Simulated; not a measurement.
**6 guesses for YF4 and where they end**

Method: DFT PBE, scalar-relativistic, plane waves, PAW. All cells share a 420 eV cutoff and Γ-centred k meshes spaced at most about 0.3 Å⁻¹ (about 0.25 or finer for metals, 2π included). Collinear spin in cells that started with moments and kept them past the coarse steps, no spin elsewhere.

Each guess was relaxed in cell and atoms at zero pressure, within the symmetry of its start. These are static total energies at zero pressure. Coordination counts F atoms around Y (those within 1.25 times the shortest such distance or 1.15 times the sum of covalent radii; a plus sign parts nearer from farther groups).

```tsv
guess	made from	start group	V start (Å³/atom)	end group	V end (Å³/atom)	coordination at the end	gap on mesh (eV)	largest moment (μB)	E over the lowest end (meV/atom)
1	SiF4 type	I-43m	18.0	Im-3m	14.6	Y 8	0	0.3	0
2	Mn4N type	Pm-3m	13.1	Pm-3m	12.9	Y 12+8	0	0.7	1387
3	OsCl4 type	Cmmm	13.6	Cmmm	20.7	Y 6	0.45	0.5	176
4	Co4H type	P-3m1	12.6	P-3m1	14.1	Y 6+6	0	0.4	327
5	SnF4 type	I4/mmm	12.3	?	?	?	?	?	?
6	random cell	F-43m	13.8	F-43m	38.2	Y 4	0	-	496
```

Guess 5 as it starts:

```
Y F
1.0
    -1.98502    1.98502    3.88672
     1.98502   -1.98502    3.88672
     1.98502    1.98502   -3.88672
Y F
1 4
Direct
  0.00000 0.00000 0.00000
  0.23700 0.23700 0.00000
  0.76300 0.76300 0.00000
  0.50000 0.00000 0.50000
  0.00000 0.50000 0.50000
```

Question: Predict the end of this guess and its energy over the lowest end.

Answer: It ends in space group I4/mmm (No. 139), with a = 4.337 Å, c = 9.273 Å, 17.4 Å³/atom and no gap, with moments up to 0.5 μB. It lies 94 meV/atom over the lowest end, above guess 1 and below guess 3. Counting F atoms around Y, this end has Y 6 and the lowest (guess 1) has Y 8.

Space group I4/mmm (No. 139). a = 4.337 Å, b = 4.337 Å, c = 9.273 Å, α = 90.00°, β = 90.00°, γ = 90.00°
```tsv
atom	site	symmetry	x	y	z
Y	2a	4/mmm	0.0000	0.0000	0.0000
F	4e	4mm	0.0000	0.0000	0.2418
F	4c	mmm.	0.0000	0.5000	0.0000
```

Formation energies are uncorrected and refer to the elements' standard structures at the same level (F₂ as a molecule).

Question: Is the lowest end bound against the elements?

Answer: Yes: its formation energy is −3.14 eV/atom. Whether it is stable depends on the other phases of the system, which aren't compared here.

No dispersion correction is applied, so the spacing and binding between layers, chains or molecules are poorly described (I4/mmm, Cmmm, P-3m1, F-43m), and this can change margins and order among such cells. Kohn–Sham gaps at this level usually fall short of measured ones. In F-43m an odd number of electrons in the primitive cell allows no gap without spin; a larger cell or a magnetic state could open one. A magnetic state wasn't ruled out in cells without spin, among them F-43m. Another magnetic order may lie lower. Cells relaxed within their symmetry can be saddle points. A lower structure may well exist outside this small set. Some structure types and database cells were kept out of the candidates from the start, so a known form may be missing.

Time and hardware: 6 of the runs behind this (PBE cell relaxation; inputs of 5 atoms) needed 6.7 to 75 s of wall time each (median 23 s), on one thread of AMD EPYC 9R45 (Zen 5). Launch command: `dft run input.yaml --threads 1 --pin off --max-ram 2560MiB --backend cpu --events-out ev --progress --plain --runs-dir out`. The hosts were shared, so the times are rough. The program was a development build.
